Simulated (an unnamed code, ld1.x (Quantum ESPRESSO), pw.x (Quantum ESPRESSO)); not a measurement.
## Equation-of-state test of one TM potential (lithium (Li))

* Element: lithium (Li)
* Generator: ld1.x (Quantum ESPRESSO) 7.5
* Type: norm-conserving Troullier–Martins (Kleinman–Bylander form)
* Functional: LDA (PW92)
* Relativity: scalar-relativistic
* Frozen core: [He]
* Valence charge: 1
* Reference configuration: 2s1 2p0
* Partial waves: 2p (bound, empty): rc 4.20 bohr; 3d channel at 0.2 Ry: rc 3.40 bohr; 2s (bound): rc 3.50 bohr
* Local potential: the s channel
* Core correction: a·sin(br)/r model core, default radius (core density twice the valence density)

Crystal test: diamond Li in pw.x 7.5, no spin, 8³ k-points, Fermi–Dirac smearing 0.01 Ry, cutoffs 50/200 Ry. The reference is all-electron LAPW (unnamed code) with the same functional, mesh and smearing; V0 and B0 come from Birch–Murnaghan fits to the pressures at five volumes. Errors are pseudo minus all-electron; Δ is the rms difference of the E(V) curves that follow from these fits, minima aligned, over ±6 % about the mean V0. Mesh and smearing are coarse, so the numbers serve the comparison and aren't converged zero-temperature values; the lattice is a test structure that the element need not adopt.

```tsv
V (Å³/atom)	P all-electron (GPa)	P pseudo (GPa)
22.439	0.31	-0.19
23.029	0.14	-0.32
23.620	-0.01	-0.44
24.210	-0.15	-0.54
24.801	-0.27	-0.64
```

All-electron: a0 = 5.734 Å (V0 = 23.57 Å³/atom), B0 = 5.8 GPa.

Pseudopotential: mean pressure error (GPa): -0.43. The pressure does not cross zero within the volumes sampled, so no fit is given. The largest radius (4.20 bohr) exceeds half the bond length (2.35 bohr), so the spheres overlap, which is one possible source of error among others. This is a poor potential for the solid.

**Question.** At the middle volume, how do free energy and pressure move when the wave cutoff is lowered (ecutrho kept at four times it)?

**Answer.**

| cutoff (Ry) | shift of F (meV/atom) | shift of P (GPa) |
| --- | --- | --- |
| 22 | +0.0 | +0.00 |
| 30 | +0.0 | +0.00 |
| 40 | +0.0 | +0.00 |

The 8 pw.x runs together took about 32 s on one core of a shared server CPU.
